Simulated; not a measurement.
**Zn2SeS: stable or not**

The cell was found from a structure generator's guess, not taken from experiment.

Level of theory: DFT PBE, scalar-relativistic, plane waves, PAW. Plane waves to 420 eV, an 8×8×6 mesh through Γ for the 4-atom cell and 0.02 eV Gaussian smearing; no spin polarisation.

```cif
data_structure
_symmetry_space_group_name_H-M 'P-4m2'
_symmetry_Int_Tables_number 115
_cell_length_a 3.9511
_cell_length_b 3.9511
_cell_length_c 5.5881
_cell_angle_alpha 90.000
_cell_angle_beta 90.000
_cell_angle_gamma 90.000
_cell_volume 87.24
loop_
_atom_site_label
_atom_site_type_symbol
_atom_site_symmetry_multiplicity
_atom_site_Wyckoff_symbol
_atom_site_fract_x
_atom_site_fract_y
_atom_site_fract_z
_atom_site_occupancy
Zn1 Zn 2 g 0.50000 0.00000 0.73700 1
Se1 Se 1 b 0.50000 0.50000 0.00000 1
S1 S 1 d 0.00000 0.00000 0.50000 1
```

Formation energies are uncorrected and refer to the elements' standard structures at the same level.

Problem. These tests were run: energy against the elements; phonons on a 2×2×1 q mesh. What do they show?

Solution.

```json
{"test": "energy against the elements", "result": "−0.758 eV/atom"}
{"test": "phonons on a 2×2×1 q mesh", "result": "no imaginary mode on the mesh, but the interpolation dips to 16i cm⁻¹ between its points"}
```

It fails none of these tests outright. Whether a mixture of other phases lies lower isn't tested here. Undecided within the accuracy: phonons on a 2×2×1 q mesh.

The reference forms of S and Se are held partly by dispersion forces, which this level lacks. The run for the phonons used an 8×8×6 k mesh.

Wall-clock times, where recorded: PBE single point (4 atoms), 2.5 s; PBE cell relaxation (2 runs, 4 atoms), 12 to 40 s each; PBE phonon run, 14 min. They ran on one thread of Intel Xeon Platinum 8488C (Sapphire Rapids). Launch command: `dft run input.yaml --threads 1 --pin off --max-ram 2560MiB --backend cpu --events-out ev --progress --plain --runs-dir out`. The times give a sense of scale, and aren't a controlled comparison. The hosts were shared, and the program was a development build.
